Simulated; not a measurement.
input.yaml

```yaml
crystal:
  lattice:
    - [0.0, 2.7835023068, 2.7835023068]
    - [2.7835023068, 0.0, 2.7835023068]
    - [2.7835023068, 2.7835023068, 0.0]
  atoms:
    - { symbol: Ca, position: [0.0, 0.0, 0.0] }
hamiltonian:
  xc: r2scan
  pseudopotentials:
    kind: paw
    paw:
      Ca: "pseudopotentials/Ca.paw"
basis:
  ecutwfc: 500
  fft_grid_basis: typed
kpoints:
  mp_grid: { grid: [8, 8, 8], shift: [0, 0, 0] }
magnetization:
  spin_polarized: false
scf:
  occupations: { method: fermi_dirac, width: 0.1 }
  lower_state_search: "off"
output:
  stress: true
```

and its output:

```
Engine: dft, aarch64-unknown-linux-gnu
Pseudopotentials: kind: paw
Pseudopotential: Ca, paw, valence charge 10, recommended cutoff 500 eV (meta_gga) 
Functional definition: r2SCAN
  parameter k0 = 0.174
  parameter k1 = 0.065
  parameter a1 = 4.9479
  exchange = r2scan_x(k0 = k0, k1 = k1, a1 = a1)
  correlation = r2scan_c
Crystal: 1 atoms, lattice volume = 43.133 Å³
Basis set: ecut = 500 eV, 1067 PW (Γ), exchange–correlation on 120×120×120 points (64 copies of the dense FFT grid, shifted against one another)
Bands: 9, of which v1, the nominal top of the filled ones, is band 5 counted from 1 (4 counted from 0)
Symmetry: 48 space group operations
Space group: Fm-3m (ITA 225), of the structure as read, at distance tolerance 3.5e-5 Å
k-points: 29 of 512
Non-local potential: Ca, projectors of the file, l = 0: 3, l = 1: 2, l = 2: 2
PAW form: soft (Blöchl's): semilocal exchange-correlation on the pseudo side does not see the compensation charge
PAW frozen core: Ca, regenerated for the run's functional (the file was generated under x = pbe(κ = 0.804, μ = 0.2195149727645171), c = pbe(β = 0.06672455060314922))
PAW one-centre angular grid: Ca, 302 points (default); XC on 160 Gauss nodes
Initial density: superposition of atomic densities (neutral atoms: chi_scale 0, normalization atom), corrected by the library's trained network
Initial wavefunctions: pseudopotential atomic-orbital guess
Functional: x = r2scan, c = r2scan; τ floored in thin density (d = 2e-4 eV/Å³)
SCF iter   1: F=-1821.688353 eV  HF=-1821.674937 eV  |F-HF|=1.34e-2  |Δ(HF+E_count)|=         —  Δρ=4.34e-3  dr2=8.04e-3  dr2_τ=1.10e-3  ethr=1.77e-3  ⟨swp⟩=5.6  Hψ=2067  notcnv=0
SCF iter   2: F=-1821.691430 eV  HF=-1821.692325 eV  |F-HF|=8.95e-4  |Δ(HF+E_count)|=   1.74e-2  Δρ=2.28e-3  dr2=2.77e-3  dr2_τ=6.14e-5  ethr=8.04e-5  ⟨swp⟩=2.9  Hψ=724  notcnv=0
SCF iter   3: F=-1821.692109 eV  HF=-1821.692076 eV  |F-HF|=3.30e-5  |Δ(HF+E_count)|=   2.49e-4  Δρ=2.54e-4  dr2=3.62e-5  dr2_τ=7.38e-6  ethr=2.77e-5  ⟨swp⟩=2.3  Hψ=489  notcnv=0
SCF iter   4: F=-1821.692115 eV  HF=-1821.692117 eV  |F-HF|=1.21e-6  |Δ(HF+E_count)|=   4.09e-5  Δρ=6.96e-5  dr2=2.25e-6  dr2_τ=2.64e-7  ethr=3.62e-7  ⟨swp⟩=2.0  Hψ=390  notcnv=0
SCF iter   5: F=-1821.692116 eV  HF=-1821.692116 eV  |F-HF|=4.23e-8  |Δ(HF+E_count)|=   7.32e-7  Δρ=2.50e-5  dr2=2.03e-7  dr2_τ=2.45e-8  ethr=2.25e-8  ⟨swp⟩=2.9  Hψ=428  notcnv=0
SCF iter   6: F=-1821.692116 eV  HF=-1821.692116 eV  |F-HF|=2.86e-11  |Δ(HF+E_count)|=   8.54e-8  Δρ=2.08e-6  dr2=2.20e-9  dr2_τ=1.10e-10  ethr=1.00e-9  ⟨swp⟩=4.0  Hψ=710  notcnv=0
SCF 1 converged in 6 iterations: F = -1821.692116 eV  dr2 = 2.20e-9
SCF converged after 6 iterations
Free energy (F): -1821.692116 eV
Harris-Foulkes:  -1821.692116 eV  (|F-HF|=2.86e-11)
Internal energy: -1821.655094 eV  (E = F + TS)
E sigma→0 (E₀):  -1821.673605 eV
Entropy (-TS):   -0.037022 eV (-37.022 meV/atom)
Fermi energy:    4.794923 eV
--- Per-component energies (eV) ---
  E_band       = -185.755766
  E_kinetic    = 274.917167
  E_local      = -853.013335  (includes V_loc(G=0)·N_el)
  E_nonlocal   = 63.136338
  E_hartree    = 284.950879
  E_xc         = -134.794724
  E_vxc        = -191.128309  (∫ρ·V_xc dr)
  E_paw        = -863.669247  (= ΣΔE_a)
  E_vpaw       = -61.147289  (= ΣTr[D̂ρ^β])
  E_aug_tail   = -0.000004  (compensation charges beyond the density's cutoff)
  E_vtau       = 11.578122  (kinetic-family band-sum trace: ∫τ·v_τ [+ j·A + Jᵃ·Aᵃ] dr)
  E_ewald      = -592.961503
  E_core_change = -0.220665  (= ΣΔE_core)
  E_smearing   = -0.037022  (= −TS)
  E_closure    = 0.000000  (closes the sum)
  Σ components = -1821.692116   (vs F -1821.692116, Δ=0.00e0)
--- Stress (GPa, compression-positive) ---
        0.030081      -0.000000      -0.000000
        0.000000       0.030081      -0.000000
        0.000000      -0.000000       0.030081
  P = ⅓ Tr σ = 0.0301 GPa (0.301 kbar)
```

Command:

```sh
dft run input.yaml --threads 2 --pin off --max-ram 5120MiB --backend cpu --events-out ev --progress --plain --runs-dir out
```

On 2 threads of Arm Neoverse V1 (shared host) this took about 1.3 s of wall time and 2.4 s of CPU time, with 0.37 GiB at the peak.
